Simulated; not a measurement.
# A series in volume per atom on TaAs

All results are calculated. Plane-wave density functional theory, PAW datasets, Gaussian smearing 0.05 eV: one cell in which all forces lie under 0.002 eV/angstrom; stress (xx yy zz yz xz xy) and pressure positive in compression; site moments are of spin alone; formation energy from the elements run alike, uncorrected.

Cell of the first row (space group Fm-3m, No. 225):
```
cell vectors (Å)
   0.0000     2.5665     2.5665
   2.5665     0.0000     2.5665
   2.5665     2.5665     0.0000
atoms (fractions of the cell vectors)
Ta  0.50000  0.50000  0.50000
As  0.00000  0.00000  0.00000
```

Settings of every row: paw set soft_2; functional PBEsol; spin treatment none; moment partition spheres; spin axis none; wave cutoff 420 eV; k mesh 10x10x10; SCF start atoms; lower state search light; symmetry use detected.

Atom first moment, atom hubbard u: 0 on all atoms.

Limits: formation energy without spin-orbit coupling on heavy elements; the cell comes from a prototype or a list of computed structures and needn't be the stable phase.

```csv
row,volume per atom (Å³),energy above relaxed cell (meV per atom),pressure (GPa),formation energy (eV per atom)
1,16.905,?,?,?
2,17.257,3.81,3.58,-0.0224
3,17.569,0.04,0.39,-0.0261
4,17.609,0,0.00,-0.0262
5,17.64,0.03,-0.29,-0.0261
6,17.961,3.64,-3.21,-0.0225
7,18.314,13.97,-6.09,-0.0122
```

Question: what energy above relaxed cell and pressure should row 1 give?

Worked fit of energy above relaxed cell. Take u = (V_r/V)^(2/3) − 1 with V_r = 17.625 Å³ an atom, which is twice the finite (Eulerian) strain; such expansions in the strain, on which the Birch-Murnaghan equation of state is built, carry the rest volume and the bulk modulus. The shown rows have u = 0.01417, 0.00212, 0.00061, -0.00057, -0.01251, -0.02524. Least squares give energy above relaxed cell = 0.008 − 29.65 × u + 20923 × u² + 7221 × u³ meV per atom; a parabola predicts inner rows, each left out in turn, worse (root mean square 0.018 against 0.0061 meV per atom). All shown rows lie on it to the printed digit. Its lowest point lies at u = 0.0007, or V = 17.61 Å³ an atom, and the curvature there gives the bulk modulus at fixed shape and fractions, B = (4/9)(1 + u)² E″(u)/V = 170 GPa. The withheld row has u = 0.0282, so the fit gives 0.008 − 29.65 × (0.0282) + 20923 × (0.0282)² + 7221 × (0.0282)³ = 15.97 meV per atom.

The calculation gave 15.93 meV per atom. The fit lies 0.04 meV per atom (0.25 % of the column's range) above it; its largest miss of a shown row is 0.00 meV per atom. This row lies beyond the range of the fit.

Worked fit of pressure. Take u = (V_r/V)^(2/3) − 1 with V_r = 17.625 Å³ an atom, which is twice the finite (Eulerian) strain; such expansions in the strain, on which the Birch-Murnaghan equation of state is built, carry the rest volume and the bulk modulus. The shown rows have u = 0.01417, 0.00212, 0.00061, -0.00057, -0.01251, -0.02524. Least squares give pressure = −0.151 + 253.26 × u + 710 × u² GPa; a straight line predicts inner rows, each left out in turn, worse (root mean square 0.1 against 0.0047 GPa). The rows lie off it by 0.00, 0.00, 0.00, 0.01, 0.00, 0.00. The pressure vanishes at u = 0.0006, or V = 17.61 Å³ an atom, and there the bulk modulus at fixed shape and fractions is B = −V dP/dV = (2/3)(1 + u) dP/du = 170 GPa. The withheld row has u = 0.0282, so the fit gives −0.151 + 253.26 × (0.0282) + 710 × (0.0282)² = 7.56 GPa.

The calculation gave 7.57 GPa. The fit lies 0.01 GPa (0.073 % of the column's range) below it, one unit of the last digit. This row lies beyond the range of the fit.

The other values of row 1: formation energy -0.0102 eV per atom.

Cost: 7 timed runs behind this (PBEsol single point; inputs of 2 atoms) took 0.7 to 0.84 s of wall time each (median 0.78 s), on 4 threads (processor not recorded). Launch command: `dft run input.yaml --threads 4 --pin off --max-ram 4096MiB --backend cpu --events-out ev --progress --plain --runs-dir out`. The program was a development build.
